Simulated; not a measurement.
Computed with DFT PBE, scalar-relativistic, plane waves, PAW. All cells share a 420 eV cutoff and Γ-centred k meshes spaced about 0.3 Å⁻¹ or finer (0.25 for metals, 2π included). No spin polarisation.

Relaxed structures of GeAs4, with energies over the first row. Coordination counts As atoms around Ge (those within 1.25 times the shortest such distance or 1.15 times the sum of covalent radii, 1.27 where that leaves under three).

```
#   form                     sites  V (Å³/atom)  coordination  ΔE (meV/atom)
1  P-3m1  Ge 2c; As 2d, 2d, 2c, 2d         23.3          Ge 3              0
2   I4/m              Ge 2a; As 8h         23.8          Ge 4            211
```

A further structure, relaxed alike:

```yaml
crystal:
  lattice:
    - [1.92110, 1.10915, 7.89814]
    - [-1.92110, 1.10915, 7.89814]
    - [0.00000, -2.21829, 7.89814]
  atoms:
    - { symbol: Ge, position: [0.00000, 0.00000, 0.00000] }
    - { symbol: As, position: [0.60148, 0.60148, 0.60148] }
    - { symbol: As, position: [0.19935, 0.19935, 0.19935] }
    - { symbol: As, position: [0.39852, 0.39852, 0.39852] }
    - { symbol: As, position: [0.80065, 0.80065, 0.80065] }
```

Question: Where does it fall in the ranking, and at what energy?

Answer: It falls between rows 1 and 2, 120 meV/atom above row 1, with space group R-3m (No. 166) and 20.2 Å³/atom. Counting As atoms around Ge, this cell has Ge 6 and row 1 has Ge 3. Row 1 holds Ge–Ge pairs (shortest 2.49 Å) and As–As nets (shortest 2.56 Å); in this cell the shortest Ge–Ge distance is 3.84 Å and the shortest As–As distance is 2.71 Å, near bonding range too. Around Ge lie 6 As at 2.70 Å; around As on its first site lie 3 Ge at 2.70 Å and 3 As at 2.75 Å; As on its second site is surrounded by 6 As at 2.71–2.75 Å.

Weakly bound directions are ill-defined at this level, which has no dispersion term (P-3m1), and this can change margins and order among such cells. With atoms moved at random, row 1 came back. Row 2 and the further cell had no clear such test and can be saddle points.

Wall time of the runs, where recorded: PBE cell relaxation (3 runs, 5 to 10 atoms), 2.5 to 4.4 min each on one thread; PBE phonon run, 26 min on 3 threads. They ran on Intel Xeon Platinum 8488C (Sapphire Rapids). Launch command of the longest: `dft run input.yaml --threads 3 --pin off --max-ram 7680MiB --backend cpu --events-out ev --progress --plain --runs-dir out`. This isn't a like-for-like benchmark. The hosts were shared, so the times are rough. The program was a development build.
